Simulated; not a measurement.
ZnSnN2 as one 4-atom ordering (C2/m) on the rocksalt lattice: an output whose functional has been blanked. The cell was relaxed with r2SCAN and then strained (uniaxial +3.43 % along x, other directions held), with the atoms relaxed again with r2SCAN; k points keep the names of the unstrained zone.

```xyz
4
Lattice="1.6380 0.9143 5.1498 -1.6380 0.9143 5.1498 0.0000 -1.8287 5.1498" Properties=species:S:1:pos:R:3 pbc="T T T"
Zn    1.6380    0.9143    5.1498
Sn    0.0000    0.0000    7.7247
N     0.0000   -0.0134    3.8004
N     0.0000    0.0134   11.6491
```

```
Pseudopotential: Zn, paw, valence charge 12, recommended cutoff 420 eV
Pseudopotential: Sn, paw, valence charge 14, recommended cutoff 420 eV
Pseudopotential: N, paw, valence charge 5, recommended cutoff 420 eV
Crystal: 4 atoms, lattice volume = 46.277 Å³
Basis set: ecut = 420 eV, 913 PW (Γ), FFT grids on a1−a3, a2−a3, a3
Bands: 23, of which v1, the nominal top of the filled ones, is band 18 counted from 1 (17 counted from 0)
Symmetry: 4 space group operations
Space group: C2/m (ITA 12)
k-points: 282 of 1000
SCF converged after 6 iterations
Free energy (F): -10109.863647 eV
Fermi energy:    12.610390 eV
--- Forces (eV/Å), atoms counted from 1 ---
  atom   1  Zn      0.00000      0.00000      0.00000
  atom   2  Sn      0.00000      0.00000      0.00000
  atom   3  N       0.00000    -0.01257      0.17902
  atom   4  N       0.00000      0.01257    -0.17902
--- Stress (GPa, compression-positive) ---
       -5.050341       0.000000       0.000000
        0.000000       2.518313       1.703832
        0.000000       1.703832       3.513880
  P = ⅓ Tr σ = 0.3273 GPa (3.273 kbar)
--- Band table (eV; the first three rows and the last of 282) ---
  k-point 0: bands = […, 6.9620, 11.2608, 11.3676, 11.7687, 12.0160, 12.1742, 12.7847, 15.5562, 20.0892, 20.1746, …]
  k-point 1: bands = […, 6.9783, 10.3503, 11.1467, 11.1899, 11.8585, 11.8825, 13.9341, 16.2151, 18.7815, 20.4470, …]
  k-point 2: bands = […, 7.0855, 8.9991, 9.6627, 10.8204, 11.5308, 11.7798, 15.4697, 16.4828, 18.4303, 21.2597, …]
  k-point 281: bands = […, 7.5839, 8.5834, 11.5640, 11.6603, 11.7782, 11.7861, 15.2408, 15.9046, 19.9565, 21.2458, …]
```

Levels at the listed points, from bands.tsv (eV from the Fermi energy, bands near the gap, counted from 0):
```tsv
# k_distance	band_13	band_14	band_15	band_16	band_17	band_18	band_19	band_20	band_21
# fermi_ev = 12.610390
# [0, 0, 0] at k_distance = 0.000000
# [0.5, 0.5, 0.5] at k_distance = 0.610040
# [0.8123176938, 0.1876823062, 0.5] at k_distance = 1.808050
# [0.5, -0.1876823062, 0.1876823062] at k_distance = 2.238439
# [0.5, 0, 0] at k_distance = 2.976962
# [0.3438411531, -0.3438411531, 0] at k_distance = 3.683256
# [0.6561588469, 0, 0.3438411531] at k_distance = 4.096001
# [0.5, 0, 0.5] at k_distance = 4.710480
# [0, 0.2, -0.2] at k_distance = 6.595958
# levels_relative_to = fermi_ev
0.000	-1.350	-1.243	-0.842	-0.594	-0.436	0.174	2.946	7.479	7.564
0.610	-4.027	-1.046	-0.950	-0.832	-0.824	2.630	3.294	7.346	8.635
1.808	-5.235	-4.263	-3.628	-1.663	-1.598	3.640	4.063	6.985	7.157
2.238	-5.148	-4.334	-3.716	-1.748	-1.545	3.620	4.133	6.748	7.027
2.977	-4.863	-2.880	-2.756	-2.303	-1.473	2.801	3.829	6.798	7.475
3.683	-4.971	-4.911	-3.552	-2.029	-1.437	3.448	4.807	6.341	7.228
4.096	-4.982	-4.856	-3.502	-1.875	-1.504	3.449	4.669	6.618	7.212
4.710	-5.552	-3.278	-2.924	-0.359	-0.295	0.467	3.495	7.184	7.853
6.596	-4.833	-4.629	-3.204	-2.496	-0.247	3.911	4.687	6.792	7.277
```
In order the rows are Γ, T, H₂, H₀, L, S₀, S₂, F, Γ–S₀ (0.58).

Question: Which level of theory was used?
A. LDA
B. PBE
C. HSE06
D. r2SCAN

Answer: B. PBE. There is no exchange loop, so no exact exchange. The PBE gap is indirect, 0.38 eV (Γ–S₀ (0.58 of the way from Γ) to Γ), below the direct gap of 0.57 eV at F (-1/2, -1/2, 0). (Strain can split the valleys, and only one was followed off the mesh: the true gap may be a little smaller.) Within one family of functionals the choice rests on the size of the gap and stress, not on a line of the log.

All values are calculated for a non-magnetic cell, which may be hypothetical.

No spin-orbit coupling is included; it can move band edges with weight on the heavy atoms by tenths of an eV.

The PBE single point behind this (4 atoms in its input) needed 6 s of wall time on 4 threads (processor not recorded). The program was a development build.
